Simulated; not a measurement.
**ThN (PtS type): equation of state**

An exercise on one series of results from a longer session: the logs are not shown, and one member is left open.

Method: DFT LDA, scalar-relativistic, plane waves, PAW.

### The structure to begin with

The structure is tetragonal, space group P4_2/mmc (No. 131). Conventional cell: a = 3.694 Å, b = 3.694 Å, c = 5.921 Å, α = 90.00°, β = 90.00°, γ = 90.00°. Th (site symmetry mmm) has 4 N at 2.37 Å as nearest neighbours. Around N (site symmetry -4m2) lie 4 Th at 2.37 Å.

Coordinates:

```cif
data_structure
_symmetry_space_group_name_H-M 'P4_2/mmc'
_symmetry_Int_Tables_number 131
_cell_length_a 3.6939
_cell_length_b 3.6939
_cell_length_c 5.9208
_cell_angle_alpha 90.000
_cell_angle_beta 90.000
_cell_angle_gamma 90.000
_cell_volume 80.79
loop_
_atom_site_label
_atom_site_type_symbol
_atom_site_symmetry_multiplicity
_atom_site_Wyckoff_symbol
_atom_site_fract_x
_atom_site_fract_y
_atom_site_fract_z
_atom_site_occupancy
Th1 Th 2 c 0.00000 0.50000 0.00000 1
N1 N 2 e 0.00000 0.00000 0.25000 1
```

This cell comes from an earlier session at LDA: 20.197 Å³/atom at -0.06 GPa, on a 8×8×6 mesh.

Volume factors to run: 0.980, 1.020, 0.960, 1.040.

Set-up of the first run:

The input, input.yaml:

```yaml
crystal:
  lattice:
    - [3.6690899667, 0.0, 0.0]
    - [0.0, 3.6690899667, 0.0]
    - [0.0, 0.0, 5.8810492849]
  atoms:
    - { symbol: Th, position: [0.0, 0.5, 0.0] }
    - { symbol: Th, position: [0.5, 0.0, 0.5] }
    - { symbol: "N", position: [0.0, 0.0, 0.25] }
    - { symbol: "N", position: [0.0, 0.0, 0.75] }
basis:
  ecutwfc: 420
  ecutrho_ratio: 4
kpoints:
  mp_grid: { grid: [8, 8, 6] }
hamiltonian:
  xc: lda
scf:
  occupations: { method: gaussian, width: 0.05 }
output:
  forces: true
  stress: true
  eigenvalues: true
relax:
  f_tol: 0.01
  max_steps: 40
  cell: { stress_tol: 0.1, fix: [volume] }
```

Command:

```console
$ dft run input.yaml --threads 4 --pin off --max-ram 4096MiB --backend cpu --events-out ev --progress --plain --runs-dir out
```

Steps of the session up to this table: At 0.980 of the relaxed volume; Scaling the volume by 1.020; At 0.960 of the relaxed volume; Volume × 1.040.

One of the session's tables, all rows but one given; the rest of the session is left out.

It belongs to the step «Energy and pressure against volume». 

```
volume (Å³/atom)  energy (meV/atom)  pressure (GPa)
          19.389              14.91            6.16
          19.793               3.53            2.90
          20.197               0.00           -0.06
          20.601                  ?               ?
          21.005              13.73           -5.19
```

Q: Estimate the row for volume (Å³/atom) = 20.601 from the others.

Worked estimate for «energy (meV/atom)». A straight line through the neighbours (20.197, 0.00) and (21.005, 13.73) gives 0.00 + (13.73 − 0.00) × (20.601 − 20.197) / (21.005 − 20.197) = 6.87; a parabola fitted to 3 rows on both sides gives 3.40.

The run gave: energy (meV/atom): 3.62; pressure (GPa): -2.76. In «energy (meV/atom)» the line misses by +3.25 and the parabola by -0.22.

Wall-clock times with 4 atoms in the input, where recorded: LDA fixed-volume relaxation (4 runs), 6.6 to 15 s each; LDA single point, 14 s. They ran on 4 threads of Arm Neoverse N1. Each time covers all that its run computed. The hosts were shared, and the program was a development build.
